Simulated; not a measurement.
# Straining TiO2 (P3_121): density functionals against G0W0, part 3 of 4

Wanted: gap changes of TiO2 (P3_121) under several strains (per length; ions relaxed at each).

A semilocal functional, HSE06 and G0W0, plane waves, PAW. Known limits of the many-body steps: not at the basis limit; coarse k mesh.

So far. Step 11 (Hydrostatic +2.0 %: LDA): The gap is indirect, with the least direct gap 0.007 eV higher. Step 12 (Hydrostatic +2.0 %: G0W0): The gap on the mesh goes from 3.64 eV to 5.97 eV, a correction of +2.34 eV. Between the two edge states, bare exchange in place of the xc potential would open the gap by 13.37 eV, and correlation takes back 11.03 eV.

## Step 13: Hydrostatic +2.0 %: HSE06

This step: DFT, HSE06, plane waves, PAW; PAW set soft_1.

The input, input.yaml:

```yaml
crystal:
  lattice:
    - [5.39682, 0.0, 0.0]
    - [-2.69841, 4.6737832196, 0.0]
    - [0.0, 0.0, 6.25566]
  atoms:
    - { symbol: Ti, position: [0.4679972484, 0.0, 0.3333333333] }
    - { symbol: Ti, position: [0.0, 0.4679972484, 0.6666666667] }
    - { symbol: Ti, position: [0.5320027516, 0.5320027516, 0.0] }
    - { symbol: O, position: [0.416900845, 0.2713664405, 0.2109703974] }
    - { symbol: O, position: [0.7286335595, 0.1455344045, 0.5443037307] }
    - { symbol: O, position: [0.8544655955, 0.583099155, 0.877637064] }
    - { symbol: O, position: [0.2713664405, 0.416900845, 0.7890296026] }
    - { symbol: O, position: [0.1455344045, 0.7286335595, 0.4556962693] }
    - { symbol: O, position: [0.583099155, 0.8544655955, 0.122362936] }
kpoints:
  mp_grid: { grid: [6, 6, 2] }
  band_path:
    path:
      - [0.0, 0.0, 0.0]
      - [0.5, 0.0, 0.0]
      - [0.33333333, 0.33333333, 0.0]
      - [0.0, 0.0, 0.5]
      - [0.5, 0.0, 0.5]
      - [0.33333333, 0.33333333, 0.5]
    npoints: 1
hamiltonian:
  xc: hse06
  pseudopotentials: { kind: paw, paw: { folder: soft_1 } }
scf:
  occupations: { method: fixed }
  n_extra_bands: 7
output:
  eigenvalues: true
```

Launch:

```sh
$ dft run input.yaml --threads 3 --pin off --max-ram 92160MiB --backend cuda --events-out ev --progress --plain --runs-dir out --devices 1 --max-vram 13GiB
```

Numbers of over 12 decimals in the logs are rounded to 6 here.

The program printed:

```text
[...]
GPUs: using 1 of 1 available (devices: 1).
[...]
GPU FFT provider: cuFFT
GPU libraries: cuBLAS 13.8.2, cuFFT 12.4.0, cuSOLVER 12.3.4
Crystal: 9 atoms, lattice volume = 157.790 Å³
Basis set: ecut = 420 eV, 3051 PW (Γ)
Bands: 43, of which v1, the nominal top of the filled ones, is band 36 counted from 1 (35 counted from 0)
Symmetry: 6 space group operations
[...]
k-points: 14 of 72 (time reversal used)
[...]
E sigma→0 (E₀):  -10913.246090 eV
Fermi energy:    0.627137 eV
[...]
--- Band table (eV; the first three rows and the last of 14) ---
  k-point 0: bands = [... 32 lower, -0.2798, 0.3439, 0.3439, 0.4011, 6.1060, 6.6525, 6.6525, 7.1493, ... 3 higher]
  k-point 1: bands = [... 32 lower, 0.0460, 0.6009, 0.6202, 0.6202, 6.0184, 6.5311, 6.5311, 6.6466, ... 3 higher]
  k-point 2: bands = [... 32 lower, -0.0541, 0.2365, 0.2450, 0.4267, 6.1971, 6.5826, 6.6525, 7.0504, ... 3 higher]
  k-point 13: bands = [... 32 lower, -0.1572, 0.0677, 0.0677, 0.2805, 6.9599, 7.0094, 7.0094, 7.3235, ... 3 higher]
[key lines of the parts left out:]
Free energy (F): -10913.246090 eV
```

Run time: 42 s. Hardware: 1 × NVIDIA H100 80GB HBM3 (shared by 6 runs) with 3 threads of AMD EPYC 7R13 (Zen 3), shared host; peak memory 1.6 GiB.

Numbers from this step:

| Quantity | Value |
| --- | --- |
| gap | 5.391 eV |
| valence top at | M |
| conduction bottom at | A |
| least direct gap | 5.398 eV |

The gap stands +1.75 eV against LDA.

## Step 14: Uniaxial along z -1.5 %: relaxing the ions

This step: DFT, LDA, plane waves, PAW; PAW set soft_1.

The cell differs from the one that the last finished run ended in (a 5.397 → 5.291 Å, b 5.397 → 5.291 Å, c 6.256 → 6.041 Å).

The input, input.yaml:

```yaml
crystal:
  lattice:
    - [5.291, 0.0, 0.0]
    - [-2.6455, 4.5821404114, 0.0]
    - [0.0, 0.0, 6.041005]
  atoms:
    - { symbol: Ti, position: [0.4581547199, 0.0, 0.3333333333] }
    - { symbol: Ti, position: [0.0, 0.4581547199, 0.6666666667] }
    - { symbol: Ti, position: [0.5418452801, 0.5418452801, 0.0] }
    - { symbol: O, position: [0.411744694, 0.2881530826, 0.2239738742] }
    - { symbol: O, position: [0.7118469174, 0.1235916113, 0.5573072075] }
    - { symbol: O, position: [0.8764083887, 0.588255306, 0.8906405409] }
    - { symbol: O, position: [0.2881530826, 0.411744694, 0.7760261258] }
    - { symbol: O, position: [0.1235916113, 0.7118469174, 0.4426927925] }
    - { symbol: O, position: [0.588255306, 0.8764083887, 0.1093594591] }
kpoints:
  mp_grid: { grid: [6, 6, 4] }
hamiltonian:
  xc: lda
  pseudopotentials: { kind: paw, paw: { folder: soft_1 }, xc_functional: pbe }
scf:
  occupations: { method: fermi_dirac, width: 0.02 }
relax:
  f_tol: 0.01
```

The program printed:

```text
GPUs: using 1 of 1 available (devices: 1).
[...]
GPU FFT provider: cuFFT
GPU libraries: cuBLAS 13.8.2, cuFFT 12.4.0, cuSOLVER 12.3.4
Crystal: 9 atoms, lattice volume = 146.459 Å³
Basis set: ecut = 420 eV, 2895 PW (Γ)
Bands: 45, of which v1, the nominal top of the filled ones, is band 36 counted from 1 (35 counted from 0)
Symmetry: 6 space group operations
[...]
k-points: 24 of 144 (time reversal used)
[...]
- { symbol: Ti, position: [0.455105, -1.2619455248879699e-19, 0.333333] }
    - { symbol: Ti, position: [0.0, 0.455105, 0.666667] }
    - { symbol: Ti, position: [0.544895, 0.544895, 0] }
    - { symbol: O, position: [0.410920, 0.292078, 0.227708] }
    - { symbol: O, position: [0.707922, 0.118841, 0.561041] }
    - { symbol: O, position: [0.881159, 0.589080, 0.894375] }
    - { symbol: O, position: [0.292078, 0.410920, 0.772292] }
    - { symbol: O, position: [0.118841, 0.707922, 0.438959] }
    - { symbol: O, position: [0.589080, 0.881159, 0.105625] }
[key lines of the parts left out:]
SCF converged after 6 iterations
Free energy (F): -10693.843397 eV
Fermi energy:    3.858950 eV
```

Elapsed: 7.5 s, on 1 × NVIDIA H100 80GB HBM3 (shared by 6 runs) with 3 threads; peak memory 0.96 GiB; 5.6 s of CPU time.

The steps of the relaxation:

```
step  energy less that of the first step (eV)  largest force component (eV/Å)
   1                                   0.0000                          0.1891
   2                                  -0.0130                          0.1184
   3                                  -0.0187                          0.0114
   4                                  -0.0189                          0.0027
```

Forces are held to the 6 operations that the run works with; a distortion that breaks them can't arise in this run.

The atoms that moved most (Å):

```
atom      dx      dy      dz  length
  O6   0.023   0.004   0.023   0.032
  O9  -0.008   0.022  -0.023   0.032
  O5  -0.008  -0.022   0.023   0.032
  O8  -0.015  -0.018  -0.023   0.032
  O4  -0.015   0.018   0.023   0.032
  O7   0.023  -0.004  -0.023   0.032
 Ti3   0.008   0.014   0.000   0.016
 Ti2   0.008  -0.014   0.000   0.016
```

Final coordinates:

```cif
data_structure
_symmetry_space_group_name_H-M 'P 1'
_symmetry_Int_Tables_number 1
_cell_length_a 5.2910
_cell_length_b 5.2910
_cell_length_c 6.0410
_cell_angle_alpha 90.000
_cell_angle_beta 90.000
_cell_angle_gamma 120.000
_cell_volume 146.46
loop_
_atom_site_label
_atom_site_type_symbol
_atom_site_fract_x
_atom_site_fract_y
_atom_site_fract_z
_atom_site_occupancy
Ti1 Ti 0.45511 0.00000 0.33333 1
Ti2 Ti 0.00000 0.45511 0.66667 1
Ti3 Ti 0.54489 0.54489 0.00000 1
O4 O 0.41092 0.29208 0.22771 1
O5 O 0.70792 0.11884 0.56104 1
O6 O 0.88116 0.58908 0.89437 1
O7 O 0.29208 0.41092 0.77229 1
O8 O 0.11884 0.70792 0.43896 1
O9 O 0.58908 0.88116 0.10563 1
```

## Step 15: Uniaxial along z -1.5 %: LDA

The input, input.yaml:

```yaml
crystal:
  lattice:
    - [5.291, 0.0, 0.0]
    - [-2.6455, 4.5821404114, 0.0]
    - [0.0, 0.0, 6.041005]
  atoms:
    - { symbol: Ti, position: [0.4551051649, 0.0, 0.3333333333] }
    - { symbol: Ti, position: [0.0, 0.4551051649, 0.6666666667] }
    - { symbol: Ti, position: [0.5448948351, 0.5448948351, 0.0] }
    - { symbol: O, position: [0.4109196969, 0.2920784421, 0.2277079581] }
    - { symbol: O, position: [0.7079215579, 0.1188412548, 0.5610412915] }
    - { symbol: O, position: [0.8811587452, 0.5890803031, 0.8943746248] }
    - { symbol: O, position: [0.2920784421, 0.4109196969, 0.7722920419] }
    - { symbol: O, position: [0.1188412548, 0.7079215579, 0.4389587085] }
    - { symbol: O, position: [0.5890803031, 0.8811587452, 0.1056253752] }
kpoints:
  mp_grid: { grid: [6, 6, 4] }
  band_path:
    path:
      - [0.0, 0.0, 0.0]
      - [0.5, 0.0, 0.0]
      - [0.33333333, 0.33333333, 0.0]
      - [0.0, 0.0, 0.5]
      - [0.5, 0.0, 0.5]
      - [0.33333333, 0.33333333, 0.5]
    npoints: 1
hamiltonian:
  xc: lda
  pseudopotentials: { kind: paw, paw: { folder: soft_1 }, xc_functional: pbe }
scf:
  occupations: { method: fermi_dirac, width: 0.02 }
  n_extra_bands: 7
output:
  eigenvalues: true
  forces: true
  stress: true
```

The program printed:

```text
[...]
GPUs: using 1 of 1 available (devices: 1).
[...]
GPU FFT provider: cuFFT
GPU libraries: cuBLAS 13.8.2, cuFFT 12.4.0, cuSOLVER 12.3.4
Crystal: 9 atoms, lattice volume = 146.459 Å³
Basis set: ecut = 420 eV, 2895 PW (Γ)
Bands: 43, of which v1, the nominal top of the filled ones, is band 36 counted from 1 (35 counted from 0)
Symmetry: 6 space group operations
[...]
k-point 0: bands = [... 32 lower, 1.1267, 1.6018, 1.7110, 1.7110, 5.8849, 6.3380, 6.3380, 6.6454, ... 3 higher]
  k-point 1: bands = [... 32 lower, 1.3656, 1.7662, 1.7679, 1.8665, 5.8950, 6.0405, 6.2744, 6.5503, ... 3 higher]
  k-point 2: bands = [... 32 lower, 1.3165, 1.9212, 1.9212, 1.9403, 5.6743, 6.1778, 6.1778, 6.4497, ... 3 higher]
  k-point 23: bands = [... 32 lower, 1.2324, 1.5158, 1.5158, 1.7532, 6.5814, 6.5814, 6.6168, 6.9435, ... 3 higher]
[key lines of the parts left out:]
SCF converged after 10 iterations
Free energy (F): -10693.843397 eV
Fermi energy:    3.858971 eV
P = ⅓ Tr σ = 0.1607 GPa (1.607 kbar)
```

Elapsed: 12 s, on 1 × NVIDIA H100 80GB HBM3 (shared by 6 runs) with 3 threads; peak memory 0.92 GiB; 6.3 s of CPU time.

Numbers from this step:

```yaml
pressure: 0.1607 GPa
gap: 3.658 eV
valence_top_at: M
conduction_bottom_at: A
least_direct_gap: 3.734 eV
```

The gap is indirect, with the least direct gap 0.08 eV higher.

## Step 16: Uniaxial along z -1.5 %: G0W0

This step: G0W0 on LDA, plane waves, PAW; PAW set soft_1.

input.yaml, the sections that differ from step 15:

```yaml
kpoints:
  mp_grid: { grid: [6, 6, 2] }
scf:
  occupations: { method: fixed }
gw:
  n_empty_bands: 559
  ecut_chi: 140
  qp_bands: [v3, c3]
  qp_kpoints: band_edges
  screening: { model: contour_deformation }
# crystal, hamiltonian: as in step 15
# output: removed
```

The program printed:

```text
GPUs: using 1 of 1 available (devices: 1).
[...]
GPU FFT provider: cuFFT
GPU libraries: cuBLAS 13.8.2, cuFFT 12.4.0, cuSOLVER 12.3.4
Crystal: 9 atoms, lattice volume = 146.459 Å³
Basis set: ecut = 420 eV, 2895 PW (Γ)
Bands: 45, of which v1, the nominal top of the filled ones, is band 36 counted from 1 (35 counted from 0)
Symmetry: 6 space group operations
[...]
k-points: 14 of 72 (time reversal used)
[...]
1    35      1.9212   -25.4054     4.3850   -20.4868  0.7166     1.3821     1.3876  root
[...]
13    36      1.7532   -25.3115     4.4379   -20.3054  0.7170     1.1787     1.1850  root
    13    37      6.5813   -13.9902    -6.6034   -22.3192  0.7189     8.3778     8.3068  root
    13    38      6.5813   -13.9902    -6.6034   -22.3192  0.7189     8.3778     8.3068  root
    13    39      6.6166   -14.1810    -6.7994   -22.7423  0.7159     8.4538     8.3786  root
[key lines of the parts left out:]
SCF converged after 9 iterations
Free energy (F): -10693.842865 eV
Fermi energy:    2.016466 eV
```

The job ended after 98 s (1 × NVIDIA H100 80GB HBM3 (shared by 6 runs) with 3 threads; peak memory 2.2 GiB; 2.6 min of CPU time).

This step gave:

* bands summed: 595
* RPA ε∞ on this mesh (eigenvalues): 3.731, 3.731, 4.092
* plane waves in the screening matrix: 539
* G0W0 gap on the mesh: 5.967 eV
* k of the valence top: 0, -0.5, 0
* k of the conduction bottom: 0, 0, -0.5
* starting gap on the mesh: 3.658 eV
* least direct G0W0 gap on the computed points: 6.059 eV

The gap on the mesh goes from 3.66 eV to 5.97 eV, a correction of +2.31 eV. Between the two edge states, bare exchange in place of the xc potential would open the gap by 13.38 eV, and correlation takes back 11.07 eV.

## Step 17: Uniaxial along z -1.5 %: HSE06

This step: DFT, HSE06, plane waves, PAW; PAW set soft_1.

Changes to input.yaml since step 16:

```diff
@@ -17,12 +17,22 @@
   mp_grid: { grid: [6, 6, 2] }
+  band_path:
+    path:
+      - [0.0, 0.0, 0.0]
+      - [0.5, 0.0, 0.0]
+      - [0.33333333, 0.33333333, 0.0]
+      - [0.0, 0.0, 0.5]
+      - [0.5, 0.0, 0.5]
+      - [0.33333333, 0.33333333, 0.5]
+    npoints: 1
 hamiltonian:
-  xc: lda
-  pseudopotentials: { kind: paw, paw: { folder: soft_1 }, xc_functional: pbe }
+  xc: hse06
+  pseudopotentials: { kind: paw, paw: { folder: soft_1 } }
 scf:
   occupations: { method: fixed }
-gw:
-  n_empty_bands: 559
-  ecut_chi: 140
-  qp_bands: [v3, c3]
-  qp_kpoints: band_edges
-  screening: { model: contour_deformation }
+  n_extra_bands: 7
+output:
+  eigenvalues: true
+  write_density: true
+  write_potential: true
+  elf: true
+  volumetric_format: npy
```

The program printed:

```text
[...]
GPUs: using 1 of 1 available (devices: 1).
[...]
GPU FFT provider: cuFFT
GPU libraries: cuBLAS 13.8.2, cuFFT 12.4.0, cuSOLVER 12.3.4
Crystal: 9 atoms, lattice volume = 146.459 Å³
Basis set: ecut = 420 eV, 2895 PW (Γ)
Bands: 43, of which v1, the nominal top of the filled ones, is band 36 counted from 1 (35 counted from 0)
Symmetry: 6 space group operations
[...]
k-points: 14 of 72 (time reversal used)
[...]
E sigma→0 (E₀):  -10913.157078 eV
Fermi energy:    1.319435 eV
[...]
--- Band table (eV; the first three rows and the last of 14) ---
  k-point 0: bands = [... 32 lower, 0.3830, 0.8902, 0.9995, 0.9995, 6.9471, 7.3992, 7.3992, 7.7378, ... 3 higher]
  k-point 1: bands = [... 32 lower, 0.5557, 1.2169, 1.2169, 1.2512, 6.7416, 7.2190, 7.2190, 7.4364, ... 3 higher]
  k-point 2: bands = [... 32 lower, 0.6194, 0.8201, 0.9041, 1.0507, 7.0156, 7.2865, 7.3880, 7.6724, ... 3 higher]
  k-point 13: bands = [... 32 lower, 0.5117, 0.7792, 0.7792, 1.0215, 7.6755, 7.6755, 7.7436, 8.0532, ... 3 higher]
[key lines of the parts left out:]
Free energy (F): -10913.157078 eV
```

Run time: 34 s. Hardware: 1 × NVIDIA H100 80GB HBM3 (shared by 6 runs) with 3 threads; peak memory 1.6 GiB.

This step gave:

* gap: 5.422 eV
* valence top at: M
* conduction bottom at: A
* least direct gap: 5.490 eV

The gap stands +1.76 eV against LDA.

## Step 18: Biaxial in xy -3.0 %: relaxing the ions

This step: DFT, LDA, plane waves, PAW; PAW set soft_1.

The cell differs from the one that the last finished run ended in (a 5.291 → 5.132 Å, b 5.291 → 5.132 Å, c 6.041 → 6.133 Å).

The input, input.yaml:

```yaml
crystal:
  lattice:
    - [5.13227, 0.0, 0.0]
    - [-2.566135, 4.4446761991, 0.0]
    - [0.0, 0.0, 6.133]
  atoms:
    - { symbol: Ti, position: [0.4581547199, 0.0, 0.3333333333] }
    - { symbol: Ti, position: [0.0, 0.4581547199, 0.6666666667] }
    - { symbol: Ti, position: [0.5418452801, 0.5418452801, 0.0] }
    - { symbol: O, position: [0.411744694, 0.2881530826, 0.2239738742] }
    - { symbol: O, position: [0.7118469174, 0.1235916113, 0.5573072075] }
    - { symbol: O, position: [0.8764083887, 0.588255306, 0.8906405409] }
    - { symbol: O, position: [0.2881530826, 0.411744694, 0.7760261258] }
    - { symbol: O, position: [0.1235916113, 0.7118469174, 0.4426927925] }
    - { symbol: O, position: [0.588255306, 0.8764083887, 0.1093594591] }
kpoints:
  mp_grid: { grid: [6, 6, 4] }
hamiltonian:
  xc: lda
  pseudopotentials: { kind: paw, paw: { folder: soft_1 }, xc_functional: pbe }
scf:
  occupations: { method: fermi_dirac, width: 0.02 }
relax:
  f_tol: 0.01
output:
  write_density: true
  write_potential: true
  elf: true
  volumetric_format: npy
```

The program printed:

```text
GPUs: using 1 of 1 available (devices: 1).
[...]
GPU FFT provider: cuFFT
GPU libraries: cuBLAS 13.8.2, cuFFT 12.4.0, cuSOLVER 12.3.4
Crystal: 9 atoms, lattice volume = 139.902 Å³
Basis set: ecut = 420 eV, 2739 PW (Γ)
Bands: 45, of which v1, the nominal top of the filled ones, is band 36 counted from 1 (35 counted from 0)
Symmetry: 6 space group operations
[...]
k-points: 24 of 144 (time reversal used)
[...]
- { symbol: Ti, position: [2.7755575615628914e-17, 0.451682, 0.666667] }
    - { symbol: Ti, position: [0.548318, 0.548318, 3.010038221191685e-19] }
    - { symbol: O, position: [0.405054, 0.301474, 0.232781] }
    - { symbol: O, position: [0.698526, 0.103580, 0.566114] }
    - { symbol: O, position: [0.896420, 0.594946, 0.899448] }
    - { symbol: O, position: [0.301474, 0.405054, 0.767219] }
    - { symbol: O, position: [0.103580, 0.698526, 0.433886] }
    - { symbol: O, position: [0.594946, 0.896420, 0.100552] }
[key lines of the parts left out:]
SCF converged after 5 iterations
Free energy (F): -10693.761310 eV
Fermi energy:    4.337866 eV
```

It took 9.5 s on 1 × NVIDIA H100 80GB HBM3 (shared by 6 runs) with 3 threads; peak memory 0.98 GiB; 6.6 s of CPU time.

Step by step:

```
step  energy less that of the first step (eV)  largest force component (eV/Å)
   1                                   0.0000                          0.8433
   2                                  -0.1648                          0.4861
   3                                  -0.2369                          0.0848
   4                                  -0.2391                          0.0311
   5                                  -0.2392                          0.0011
```

The run keeps the 6 symmetry operations that it works with, so distortions that break them were not tested.

The atoms that moved most (Å):

```
atom      dx      dy      dz  length
  O7   0.086  -0.030  -0.054   0.105
  O6   0.086   0.030   0.054   0.105
  O9  -0.017   0.089  -0.054   0.105
  O5  -0.017  -0.089   0.054   0.105
  O8  -0.069  -0.059  -0.054   0.105
  O4  -0.069   0.059   0.054   0.105
 Ti1  -0.033   0.000   0.000   0.033
 Ti3   0.017   0.029   0.000   0.033
```

## Step 19: Biaxial in xy -3.0 %: LDA

The input, input.yaml:

```yaml
crystal:
  lattice:
    - [5.13227, 0.0, 0.0]
    - [-2.566135, 4.4446761991, 0.0]
    - [0.0, 0.0, 6.133]
  atoms:
    - { symbol: Ti, position: [0.4516821313, 0.0, 0.3333333333] }
    - { symbol: Ti, position: [0.0, 0.4516821313, 0.6666666667] }
    - { symbol: Ti, position: [0.5483178687, 0.5483178687, 0.0] }
    - { symbol: O, position: [0.4050542126, 0.3014738483, 0.2327810549] }
    - { symbol: O, position: [0.6985261517, 0.1035803643, 0.5661143882] }
    - { symbol: O, position: [0.8964196357, 0.5949457874, 0.8994477215] }
    - { symbol: O, position: [0.3014738483, 0.4050542126, 0.7672189451] }
    - { symbol: O, position: [0.1035803643, 0.6985261517, 0.4338856118] }
    - { symbol: O, position: [0.5949457874, 0.8964196357, 0.1005522785] }
kpoints:
  mp_grid: { grid: [6, 6, 4] }
  band_path:
    path:
      - [0.0, 0.0, 0.0]
      - [0.5, 0.0, 0.0]
      - [0.33333333, 0.33333333, 0.0]
      - [0.0, 0.0, 0.5]
      - [0.5, 0.0, 0.5]
      - [0.33333333, 0.33333333, 0.5]
    npoints: 1
hamiltonian:
  xc: lda
  pseudopotentials: { kind: paw, paw: { folder: soft_1 }, xc_functional: pbe }
scf:
  occupations: { method: fermi_dirac, width: 0.02 }
  n_extra_bands: 7
output:
  eigenvalues: true
  forces: true
  stress: true
  write_density: true
  write_potential: true
  elf: true
  volumetric_format: npy
```

The program printed:

```text
[...]
GPUs: using 1 of 1 available (devices: 1).
[...]
GPU FFT provider: cuFFT
GPU libraries: cuBLAS 13.8.2, cuFFT 12.4.0, cuSOLVER 12.3.4
Crystal: 9 atoms, lattice volume = 139.902 Å³
Basis set: ecut = 420 eV, 2739 PW (Γ)
Bands: 43, of which v1, the nominal top of the filled ones, is band 36 counted from 1 (35 counted from 0)
Symmetry: 6 space group operations
[...]
k-point 0: bands = [... 32 lower, 1.5934, 2.0705, 2.2025, 2.2025, 6.4267, 6.7919, 6.7919, 7.0508, ... 3 higher]
  k-point 1: bands = [... 32 lower, 1.7894, 2.2220, 2.2245, 2.3201, 6.3405, 6.5950, 6.7519, 6.9479, ... 3 higher]
  k-point 2: bands = [... 32 lower, 1.7580, 2.3442, 2.3584, 2.3584, 6.1380, 6.6919, 6.6919, 6.8197, ... 3 higher]
  k-point 23: bands = [... 32 lower, 1.7238, 1.9905, 1.9905, 2.2512, 6.9678, 6.9678, 7.0940, 7.3427, ... 3 higher]
[key lines of the parts left out:]
SCF converged after 9 iterations
Free energy (F): -10693.761310 eV
Fermi energy:    4.337805 eV
P = ⅓ Tr σ = 0.4113 GPa (4.113 kbar)
```

Run time: 6.9 s. Hardware: 1 × NVIDIA H100 80GB HBM3 (shared by 6 runs) with 3 threads; peak memory 0.93 GiB.

Numbers from this step:

```
pressure             : 0.4113 GPa
gap                  : 3.623 eV
valence top at       : M
conduction bottom at : A
least direct gap     : 3.780 eV
```

The gap is indirect, with the least direct gap 0.16 eV higher.

(Part 3 of 4 ends here.)

[Paths, hosts, dates, memory and timing lines, banners, echoed tables and standing remarks are left out of the program output.]

[Logs are printed without paths, hosts, clocks, repeated set-up lines and the standing remarks that a program may print on its own settings, such as how far it seeks lower states.]

[Runs of the session that timed out or met a known fault of the program may be left out.]

[Cells called generated may have been cut or substituted from an entry of the Crystallography Open Database or the Materials Project.]

[Hosts, paths, dates, database ids (printed as entryN), source tags and the programs' standing remarks are cut or masked in the printed files.]
